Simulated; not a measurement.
## YP in the WC-type structure

Method: r²SCAN, scalar-relativistic; no spin polarisation; PAW, 500 eV, Γ-centred 10×10×10 mesh, 0.05 eV Gaussian smearing; PAW files: the program's generated set soft_2.

```
Y P
1.0
     3.91098    0.00000    0.00000
    -1.95549    3.38701    0.00000
     0.00000    0.00000    3.57184
Y P
1 1
Direct
  0.00000 0.00000 0.00000
  0.66667 0.33333 0.50000
```

The start was a prototype's sites filled with these elements. The Crystallography Open Database lists the compound in space group Fm-3m (rock salt), so this is a trial structure.

The run above is the reference. The same cell was run again with other input settings; several of them aren't fit for production, so the rows show the settings' effect and aren't properties of the material.

```tsv
keys changed	outcome	ΔE (meV/atom)	P (GPa)	gap on the mesh (eV)	cell moment (μB)	largest force component (eV/Å)	SCF iterations	rough core-seconds	new warnings
none (reference)	converged	0.0	-0.1	metal	–	0.000	–	–	–
hamiltonian.dispersion: "d3bjatm"; scf.occupations.width: 0.05 → null; scf.occupations.method: "gaussian" → "tetrahedron_uncorrected"; hamiltonian.xc: "r2scan" → "revpbe"	converged	–	-3.6	metal	–	0.000	6	6	band table not solved further
hamiltonian.xc: "r2scan" → "pbesol"; basis.xc_grid: 1	converged	–	-3.1	metal	–	0.000	6	8	–
basis.ecutrho_ratio: 4 → 8	converged	0.0	-0.1	metal	–	0.000	7	16	–
basis.ecutrho_ratio: 4 → 12	converged	0.0	-0.1	metal	–	0.000	7	19	–
```

These changes also left energy (to 0.1 meV/atom), pressure, gap, moment and forces as in the reference: scf.eigensolver.kind: "davidson" | scf.convergence.dr2_threshold: 1e-06; scf.lower_state_search: "light" | scf.n_extra_bands: 32.

ΔE is the energy with the smearing extrapolated to zero. It is left out where the change alters the Hamiltonian or the spin treatment. The varied runs start from atomic densities (corrected by the program's trained start where that serves), with the default search for lower states unless a row changes it.

(1) What happens with these changes: hamiltonian.hubbard: {"sites": [{"species": "Y", "l": "d", "u_eff": 1.0}], "double_counting": "fll"}; basis.xc_grid: 4?

(2) What happens with these changes: kpoints.mp_grid.grid: [10, 10, 10] → [5, 5, 5]?

Answers:

(1) outcome converged, P (GPa) 1.3, gap on the mesh (eV) 0.08, largest force component (eV/Å) 0.000, SCF iterations 7, rough core-seconds 14.

(2) outcome converged, ΔE (meV/atom) 13.3, P (GPa) 0.1, gap on the mesh (eV) 0.22, largest force component (eV/Å) 0.000, SCF iterations 7, rough core-seconds 5.

Changing scf.eigensolver.kind only steers the path to self-consistency, so the energy stays within 0.5 meV/atom.

The pair part of a dispersion correction pulls inward (a three-body part mostly pushes out), and in metals and ionic crystals with large ions it often overbinds.

Hardware used for the timed runs behind this: 2 threads of Arm Neoverse V2. The hosts were shared with other jobs. The program was a development build.
